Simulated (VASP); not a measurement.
## Results of a VASP single-point calculation on CdTe (strained zincblende)

POSCAR

```
Cd Te
 1.0000000000000000
    -0.0795542853000000    3.2659999331999998    3.2659999331999998
     3.2659999331999998   -0.0795542853000000    3.2659999331999998
     3.2659999331999998    3.2659999331999998   -0.0795542853000000
 Cd  Te
   1   1
Cartesian
 -0.0151044151085499 -0.0151044151085499 -0.0151044151085499
  1.6282158103835500  1.6282158103835500  1.6282158103835500
```

```yaml
gap_between_bands_v_and_c: 0.97 eV
least_direct_gap: 0.97 eV
```

Band v is the last that the valence electrons fill when counted band by band, and c is the next. Levels in eV from the top of v:

```json
{"point": "Γ", "v−1": "-0.16", "v": "0.00", "c": "0.97", "c+1": "4.87"}
{"point": "X", "v−1": "-1.91", "v": "-1.71", "c": "2.72", "c+1": "3.06"}
{"point": "K", "v−1": "-2.49", "v": "-1.42", "c": "3.29", "c+1": "4.49"}
{"point": "L", "v−1": "-0.83", "v": "-0.70", "c": "2.14", "c+1": "5.54"}
{"point": "W", "v−1": "-2.26", "v": "-2.09", "c": "4.30", "c+1": "4.87"}
```

Which of these levels of theory gave these results?
A. PBE with spin–orbit coupling
B. PBE
C. PBE0
D. PBEsol
E. HSE06
F. LDA
G. r²SCAN

G.

The INCAR was:

```
EDIFF = 1E-7
SIGMA = 0.01
LREAL = .FALSE.
ENCUT = 520
LWAVE = .FALSE.
NELM = 120
NSW = 0
NBANDS = 16
LASPH = .TRUE.
ISIF = 2
PREC = Accurate
LCHARG = .FALSE.
METAGGA = R2SCAN
IBRION = -1
ALGO = Normal
ISMEAR = 0
```

The r2SCAN single point behind this (2 atoms in its input) took 2.3 min (wall time) on one MPI rank of Intel Xeon Platinum 8488C. Command: `mpirun -np 1 vasp_std`. The host was shared with other jobs.
